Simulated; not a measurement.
**Calculated electric field gradients for LiInF₄**

The cell is a COD entry whose atoms were relaxed with PBE, the cell held.

Space group Pbcn (No. 60); a = 4.7520, b = 11.7210, c = 4.9710 Å.

```csv
site,Wyckoff,site symmetry,x,y,z
Li,4c,.2.,0.0000,0.0556,0.2500
In,4c,.2.,0.0000,0.3329,0.2500
F9,8d,1,0.2640,0.4450,0.4342
F17,8d,1,0.2283,0.1906,0.4127
```

One atom of each set is listed.

All values are calculated (DFT, r2SCAN, plane waves and PAW, scalar-relativistic, 500 eV cutoff, Γ-centred 5×2×4 k-points, Fermi–Dirac smearing 0.02 eV), not measured.

Conventions: |V_zz| ≥ |V_yy| ≥ |V_xx|, η = (V_xx − V_yy)/V_zz, C_Q = eQV_zz/h.

Li-7: I = 3/2, Q = -40.10 mb; ¹¹³In: I = 9/2, Q = 761.0 mb. Nuclear quadrupole moments: year-2017 set (Pyykkö).

```json
{"site": "Li", "atoms": "4", "first shell": "6 F at 1.93–2.08 Å", "V_zz (10²¹ V/m²)": "-0.062", "η": "0.59", "C_Q (MHz)": "0.060"}
{"site": "In", "atoms": "4", "first shell": "6 F at 2.03–2.15 Å", "V_zz (10²¹ V/m²)": "5.68", "η": "0.56", "C_Q (MHz)": "105"}
{"site": "F9", "atoms": "8", "first shell": "2 Li at 1.93–1.94 Å, 1 In at 2.03 Å; also 1 In at 3.29 Å", "V_zz (10²¹ V/m²)": "9.96", "η": "0.16", "C_Q (MHz)": "–"}
{"site": "F17", "atoms": "8", "first shell": "1 Li at 2.08 Å, 2 In at 2.13–2.15 Å", "V_zz (10²¹ V/m²)": "9.99", "η": "0.50", "C_Q (MHz)": "–"}
```

At F9 V_zz points along its one bond to In (within 1°).

F has no stable isotope with a ground-state quadrupole moment in the table, so no C_Q is given.

Without spin–orbit coupling (the program notes it for In) the gradients can shift by some per cent, and by up to a factor of two, as the program warns. With these PAW files V_zz is typically within 2 to 3 % of all-electron values, but misses above 10 % occur on Li.

Timing: the run behind this (24 atoms in its input) needed 1.7 min on one thread of Arm Neoverse V2. The command was `dft run input.yaml --threads 1 --pin off --max-ram 3072MiB --backend cpu --events-out ev --progress --plain --runs-dir out`. The host was shared, so the time is rough. The program was a development build.
